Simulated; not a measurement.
Method: DFT PBE, scalar-relativistic, plane waves, PAW. All cells share a 420 eV cutoff and Γ-centred k meshes spaced about 0.3 Å⁻¹ or finer (0.25 for metals, 2π included). No spin polarisation.

Temperature and zero-point effects are left out.

Two forms of BaHfO₃ were relaxed alike.

A.

```
Ba Hf O
1.0
     3.52499    0.00000    0.00000
     0.00000    5.57286    0.00000
     0.00000    0.00000    7.43256
Ba Hf O
2 2 6
Direct
  0.00000 0.50000 0.12905
  0.50000 0.00000 0.87095
  0.00000 0.00000 0.40485
  0.50000 0.50000 0.59515
  0.00000 0.25486 0.62536
  0.00000 0.74514 0.62536
  0.50000 0.75486 0.37464
  0.50000 0.24514 0.37464
  0.00000 0.00000 0.12600
  0.50000 0.50000 0.87400
```

B.

```
Ba Hf O
1.0
     5.97974    0.00000    0.00000
    -2.98987    5.17861    0.00000
     0.00000    0.00000    5.53852
Ba Hf O
2 2 6
Cartesian
  2.9899 1.7262 1.3846
  0.0000 3.4524 4.1539
  0.0000 0.0000 2.7693
  0.0000 0.0000 0.0000
  4.6078 0.7921 4.1539
  0.0000 1.5842 1.3846
  2.9899 3.5944 4.1539
  -1.6179 4.3865 1.3846
  1.6179 4.3865 1.3846
  1.3719 0.7921 4.1539
```

Question: Which would you expect to be lower, and how large is the difference?

Answer: A is lower, by 105 meV/atom. A has space group Pmmn (No. 59), 14.6 Å³/atom and a gap of 2.99 eV on its mesh; B has the hexagonal perovskite (2H) type, space group P6_3/mmc (No. 194), 17.2 Å³/atom and a gap of 3.03 eV. Counting O atoms around Ba and Hf (those within 1.25 times the shortest such distance or 1.15 times the sum of covalent radii, 1.27 where that leaves under three; a plus sign parts nearer from farther groups), A has Ba 8, Hf 7 and B has Ba 6+6, Hf 6. The denser one is the lower, and pressure would at first widen the difference. Both come from trial cells of a structure search, whose lowest cell (cubic perovskite type, Pm-3m, 14.9 Å³/atom) lies 244 meV/atom below the lower of the two.

Spin–orbit coupling, which can matter for Hf, is left out. Kohn–Sham gaps at this level usually fall short of measured ones. Cells relaxed within their symmetry can be saddle points. Some candidate types were left out of the draw beforehand, so a known form may be missing.

Run times: 3 of the runs behind this (PBE cell relaxation; inputs of 5 to 10 atoms) took 14 s to 2.1 min of wall time each, on one thread of Intel Xeon Platinum 8259CL (Skylake/Cascade Lake). Launch command: `dft run input.yaml --threads 1 --pin off --max-ram 2560MiB --backend cpu --events-out ev --progress --plain --runs-dir out`. The hosts were shared, and the program was a development build.
